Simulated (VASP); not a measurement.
# GaH₃S: constrained RPA: how the levels kept from screening move one pair's Coulomb integrals

GaH₃S, molecule in box, 5 atoms in the cell. PBE, constrained RPA for the effective Coulomb interaction; PAW potentials S_GW, Ga_d_GW, H_GW (PBE set).

Room added around the molecule (Å): 8; Target states: HOMO and LUMO; Empty bands asked for: 370; Cutoff of the response function (eV): 80.

## Input

INCAR.step1:
```
ALGO = Normal
EDIFF = 1E-7
ENCUT = 420
GGA = PE
ISMEAR = -1
LASPH = T
LCHARG = F
LWAVE = T
NELM = 150
PREC = Accurate
SIGMA = 0.02
```

INCAR.step2, as INCAR.step1 but for:
```
- NELM = 150
+ LOPTICS = T
+ NBANDS = 381
+ NELM = 40
+ NELMIN = 12
```

INCAR.step3:
```
ALGO = CRPA
ENCUT = 420
ENCUTGW = 80
GGA = PE
ISMEAR = -1
LASPH = T
LCHARG = F
LOCALIZED_BASIS = BLOCH
LWAVE = F
NBANDS = 384
NTARGET_STATES = 11 12
PREC = Accurate
PRECFOCK = Fast
SIGMA = 0.02
```

INCAR.step4, as INCAR.step3 but for:
```
+ NCRPA_BANDS = 11 12
```

INCAR.step5 to INCAR.step6 change the same tag again: NCRPA_BANDS = 10 11 12 13, 9 10 11 12 13 14.

KPOINTS:
```
k-points
0
Gamma
  1 1 1
```

POSCAR:
```
GaH3S
1.0
   10.9800000000      0.0000000000      0.0000000000
    0.0000000000     10.9800000000      0.0000000000
    0.0000000000      0.0000000000     10.2100000000
S Ga H
1 1 3
Direct
    0.5239253200      0.3644945400      0.5662781600
    0.4903825100      0.5363069200      0.4616944200
    0.6354735900      0.3959062000      0.6082860000
    0.3645264100      0.5453506300      0.3917140000
    0.5920947200      0.6355054600      0.4642017600
```

Commands (each step's output is kept before the next begins):
```
cat potpaw_PBE.64/S_GW/POTCAR potpaw_PBE.64/Ga_d_GW/POTCAR potpaw_PBE.64/H_GW/POTCAR > POTCAR
cp INCAR.step1 INCAR
mpirun -np 4 vasp_std > vasp.out
cp INCAR.step2 INCAR
mpirun -np 4 vasp_std > vasp.out
cp INCAR.step3 INCAR
mpirun -np 4 vasp_std > vasp.out
rm WFULL*.tmp
cp INCAR.step4 INCAR
mpirun -np 4 vasp_std > vasp.out
rm WFULL*.tmp
cp INCAR.step5 INCAR
mpirun -np 4 vasp_std > vasp.out
rm WFULL*.tmp
cp INCAR.step6 INCAR
mpirun -np 4 vasp_std > vasp.out
```

## Result

- Smallest screened Coulomb mean in the table (eV): 6.56
- Largest (eV): 6.71

The same integrals with different levels kept from screening:

| Transitions left out of the screening | Number of target states | Screened Coulomb mean (eV) | Screened exchange between states (eV) | Bare exchange between states (eV) |
|---|---|---|---|---|
| nothing | 2 | 6.56 | 0.33 | 0.87 |
| HOMO and LUMO (bands 11 to 12) | 2 | 6.61 | 0.46 | 0.87 |
| HOMO-1 to LUMO+1 (bands 10 to 13) | 2 | 6.63 | 0.47 | 0.87 |
| HOMO-2 to LUMO+2 (bands 9 to 14) | 2 | 6.71 | 0.51 | 0.87 |

Target levels:

| Band | Energy (eV) | Occupation |
|---|---|---|
| 11 | -6.25 | 1.00 |
| 12 | -1.96 | 0.00 |

VASP 6.6.1 took 288 s on 4 cores (Intel Xeon Platinum 8488C (Sapphire Rapids)), a shared host.
